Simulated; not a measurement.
# 6 guesses for ZrS2 and where they end

Method: DFT PBE, scalar-relativistic, plane waves, PAW. All cells share a 420 eV cutoff and Γ-centred k meshes spaced at most about 0.3 Å⁻¹ (about 0.25 or finer for metals, 2π included). No spin polarisation in the final relaxations.

Each guess was relaxed in cell and atoms at zero pressure, within the symmetry of its start. These are static total energies at zero pressure. Coordination counts S atoms around Zr (those within 1.25 times the shortest such distance or 1.15 times the sum of covalent radii; a plus sign parts nearer from farther groups).

```csv
guess,made from,start group,V start (Å³/atom),end group,V end (Å³/atom),coordination at the end,gap on mesh (eV),E over the lowest end (meV/atom)
1,random cell,P-6m2,21.9,P-6m2,19.0,Zr 3+6,0,359
2,random cell,P6/mmm,25.6,P6/mmm,22.4,Zr 6,0,896
3,Hg2Rh type,P4/mmm,19.6,P4/mmm,20.0,Zr 8,0,373
4,Na2Te type,Fm-3m,27.7,Fm-3m (fluorite),20.5,Zr 8,0,91
5,MoSe2 type,P-6m2,28.5,P-6m2,35.6,Zr 6,1.00,0
6,Tl2Au type,I4/mcm,20.2,?,?,?,?,?
```

Guess 6 as it starts:

```cif
data_structure
_symmetry_space_group_name_H-M 'I4/mcm'
_symmetry_Int_Tables_number 140
_cell_length_a 7.0019
_cell_length_b 7.0019
_cell_length_c 4.9429
_cell_angle_alpha 90.000
_cell_angle_beta 90.000
_cell_angle_gamma 90.000
_cell_volume 242.34
loop_
_atom_site_label
_atom_site_type_symbol
_atom_site_symmetry_multiplicity
_atom_site_Wyckoff_symbol
_atom_site_fract_x
_atom_site_fract_y
_atom_site_fract_z
_atom_site_occupancy
Zr1 Zr 4 c 0.00000 0.00000 0.00000 1
S1 S 8 h 0.15084 0.65084 0.00000 1
```

**Question.** Fill in the missing row: what does this guess relax into, and where does it rank?

**Answer.** It ends in space group I4/mcm (No. 140), with a = 6.475 Å, c = 7.107 Å, 24.8 Å³/atom and no gap. It lies 0.75 eV/atom over the lowest end, above guess 3 and below guess 2. Counting S atoms around Zr, this end has Zr 4 and the lowest (guess 5) has Zr 6.

Space group I4/mcm (No. 140). a = 6.475 Å, b = 6.475 Å, c = 7.107 Å, α = 90.00°, β = 90.00°, γ = 90.00°
```csv
atom,site,symmetry,x,y,z
Zr,4c,4/m..,0.0000,0.0000,0.5000
S,8h,m.2m,0.6448,0.1448,0.0000
```

Energies over the elements count from the elements' standard structures at the same level, with no fitted energy shifts.

**Question.** Is the lowest end bound against the elements?

**Answer.** Yes: its formation energy is −1.375 eV/atom. A negative formation energy is needed for stability but isn't enough: competing phases decide.

The k mesh leaves some 4 meV/atom of noise in the energy of each metallic cell. Weakly bound directions are ill-defined at this level, which has no dispersion term (P-6m2 at 35.6 Å³/atom), and this can change margins and order among such cells. Kohn–Sham gaps at this level usually fall short of measured ones. The zero gap of Fm-3m, P-6m2 at 19.0 Å³/atom may come from the functional, which often closes small gaps. The reference form of S is held partly by dispersion forces, which this level lacks. Cells relaxed within their symmetry can be saddle points; a later kick test found a lower structure for ZrS2 Fm-3m. The part of the Crystallography Open Database at hand lists ZrS2 in space group No. 164, which no cell shown has. Some structure types and database cells were kept out of the candidates from the start, so a known form may be missing.

Cost: 6 of the runs behind this (PBE cell relaxation; inputs of 3 to 6 atoms) took 9.4 to 39 s of wall time each (median 22 s), on one thread of AMD EPYC 9R14 (Zen 4). Launch command: `dft run input.yaml --threads 1 --pin off --max-ram 2560MiB --backend cpu --events-out ev --progress --plain --runs-dir out`. The hosts were shared with other jobs. The program was a development build.
